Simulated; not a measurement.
# Computed against measured: atomisation enthalpy at 298 K

10 molecules of light elements (H to F); the atomisation enthalpy at 298 K in kJ/mol, computed less measured. Shapes, held fixed at every level: PBE0-D4/def2-TZVP. Flexible molecules stand in one conformer, not always the lowest. Thermal terms are harmonic and unscaled (PBE0-D4/def2-TZVP); the spin-orbit lowering of the free atoms is taken from their spectra. Programs: an electronic-structure code. Measured values: Active Thermochemical Tables, CRC Handbook of Chemistry and Physics.

Levels: A = PBE-D4/def2-TZVPP; B = wB97X-V/def2-TZVPP; C = CCSD(T)/CBS estimate.

| molecule | from tabulated heats | A | B | C |
| --- | --- | --- | --- | --- |
| C2HO (ethynyloxy radical) | 1723 | +127 | +1 | -13 |
| H3NO (hydroxylamine) | 1419 | +53 | +5 | +2 |
| C3H4 (propyne) | 2837 | +72 | -17 | -11 |
| C3H6 (cyclopropane) | 3405 | +71 | +5 | -10 |
| C3H6O (acetone) | 3924 | +101 | 0 | -8 |
| C4H6 (cyclobutene) | 4019 | +106 | -7 | -17 |
| C3H6O2 (methyl acetate) | 4370 | +130 | 0 | -12 |
| C4H9N (cyclobutylamine) | 5261 | +125 | +10 | -14 |
| C4H10O (1-butanol) | 5572 | +95 | -4 | -5 |
| C5H10 (1,1-dimethylcyclopropane) | 5773 | +116 | +6 | -12 |

(1) Which level does best on this set, which worst, and which err to one side?

Answers

(1) 
```tsv
level	kind	mean error	mean absolute error	worst case
PBE-D4/def2-TZVPP	GGA	+99.6	99.6	C3H6O2
wB97X-V/def2-TZVPP	range-separated hybrid	-0.1	5.5	C3H4
CCSD(T)/CBS estimate	coupled cluster or CI	-10.0	10.4	C4H6
```

On this set wB97X-V/def2-TZVPP has the smallest mean absolute error and PBE-D4/def2-TZVPP the largest. PBE-D4/def2-TZVPP is too high in 10 of 10; CCSD(T)/CBS estimate is too low in 9 of 10. The CCSD(T) estimate runs low because cores are frozen (4 to 5 kJ/mol a carbon) and zero-point terms are unscaled, so a functional's lead of this size is partly cancellation. Heats of the atoms come from ATcT where it has them. The levels differ in basis as well as in method. Spin contamination: C2HO (⟨S²⟩ up to 0.81). Open shells run unrestricted. The CBS estimate extrapolates MP2 from def2-TZVPP and def2-QZVPP and adds CCSD(T) − MP2 in the triple-zeta set, cores frozen. The set is small.

Cost: 49 of the runs behind this (inputs of 4 to 15 atoms) took 0.66 s to 16 min of wall time each (median 10 s), on 2 to 4 threads of AMD EPYC 7R13 or Arm Neoverse V1 (where recorded), plus one NVIDIA H100 GPU for one of the runs. For example: PBE-D4/def2-TZVPP single point (10 runs), 0.66 to 3.2 s each on 2 to 4 threads; PBE0-D4/def2-TZVP vibrational analysis (10 runs), 9 s to 3.7 min each on 2 to 4 threads. Launch command of the longest: `dft run in.yaml --threads 4 --pin off --events-out ev --progress --plain --max-ram 10444MiB`. The times give a sense of scale, and aren't a controlled comparison. Some hosts and some GPUs were shared, and the program was a development build.
